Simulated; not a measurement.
An input (plane waves, PAW) for ThSi2 that has something wrong with it:

```yaml
crystal:
  lattice:
    - [-2.0662427791, 2.0662427791, 7.2271735754]
    - [2.0662427791, -2.0662427791, 7.2271735754]
    - [2.0662427791, 2.0662427791, -7.2271735754]
  atoms:
    - { symbol: Th, position: [0.0, 0.0, 0.0] }
    - { symbol: Th, position: [0.75, 0.25, 0.5] }
    - { symbol: Si, position: [0.4167564731, 0.4167564731, 0.0] }
    - { symbol: Si, position: [0.1667564731, 0.6667564731, 0.5] }
    - { symbol: Si, position: [0.3332435269, 0.8332435269, 0.5] }
    - { symbol: Si, position: [0.5832435269, 0.5832435269, 0.0] }
basis:
  ecutwfc: 420
  ecutrho_ratio: 4
kpoints:
  mp_grid: { grid: [10, 10, 10] }
hamiltonian:
  xc: pbe
scf:
  occupations: { method: gaussian, width: 0.05 }
  max_iter: "yes please"
output:
  forces: true
  stress: true
```

Launched as:
```sh
dft run input.yaml --threads 4 --pin off --max-ram 8192MiB --backend cpu --events-out ev --progress --plain --runs-dir out
```

Problem. What is wrong with it?

Solution. A value of the wrong type. Against the sound input: scf.max_iter: "yes please".

What the program printed:

```
Error: YAML parse error: error: line 22 column 13: invalid u64
  --> <input>:22:13
   |
```

The input was refused before any iteration. Run time: 0.02 s on 4 threads of Arm Neoverse V1, with other jobs on the host, peak memory 0.021 GiB. The run before the change (PBE, 420 eV, 10×10×10 mesh) gave:

| run | P (GPa) | gap on the mesh (eV) | cell moment (μB) | largest force component (eV/Å) |
| --- | --- | --- | --- | --- |
| sound | 0.0 | metal | – | 0.008 |

The compound is reported in the structure type of the start.
